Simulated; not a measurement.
Level of theory: DFT PBE, scalar-relativistic, plane waves, PAW. Settings: cutoff 420 eV, Γ-centred meshes spaced at most about 0.3 Å⁻¹, and about 0.25 Å⁻¹ or finer for metals (2π included), Gaussian smearing. No spin polarisation.

Temperature and zero-point effects are left out.

Two relaxed structures of ScSiTe3:

A.

```
CELL_PARAMETERS angstrom
3.83026 2.21140 2.90318
-3.83026 2.21140 2.90318
0.00000 -4.42281 2.90318
ATOMIC_POSITIONS crystal
Sc 0.22909 0.22909 0.22909
Si 0.55198 0.55198 0.55198
Te 0.83813 0.30142 0.83813
Te 0.83813 0.83813 0.30142
Te 0.30142 0.83813 0.83813
```

B.

```
CELL_PARAMETERS angstrom
2.74332 -5.58642 0.00000
2.74332 5.58642 0.00000
0.00000 0.00000 5.37604
ATOMIC_POSITIONS crystal
Sc 0.00000 0.00000 0.00000
Si 0.50000 0.50000 0.00000
Te 0.00000 0.00000 0.50000
Te 0.33523 0.66477 0.50000
Te 0.66477 0.33523 0.50000
```

Question: Which is lower in energy, and by how much?

Answer: A is lower, by 265 meV/atom. A has space group R3m (No. 160), 29.5 Å³/atom and no gap on its mesh; B has space group Cmmm (No. 65), 33.0 Å³/atom and no gap. The shortest distance is 2.55 Å (Si–Te) in A and 2.69 Å (Sc–Te) in B. The denser one is the lower, and pressure would at first widen the difference. In A, Sc has 1 Si at 2.81 Å and 3 Te at 2.91 Å; Si has 3 Te at 2.55 Å and 1 Sc at 2.81 Å; Te has 1 Si at 2.55 Å and 1 Sc at 2.91 Å. In B, around Sc lie 2 Te at 2.69 Å and 2 Si at 2.74 Å; around Si lie 2 Sc at 2.74 Å and 4 Te at 3.26 Å; around Te on a site of symmetry mmm lie 2 Sc at 2.69 Å, 4 Te at 3.30 Å and 2 Te at 3.75 Å; 1 more site not described. Both come from invented guesses. The lowest form computed isn't among them: it has space group P4mm (No. 99), 36.5 Å³/atom and lies 152 meV/atom below the best shown.

These runs have no spin–orbit coupling, which can matter for Te. Cells relaxed within their symmetry can be saddle points. Some types were kept out of the candidates beforehand, so the set may lack a known form.
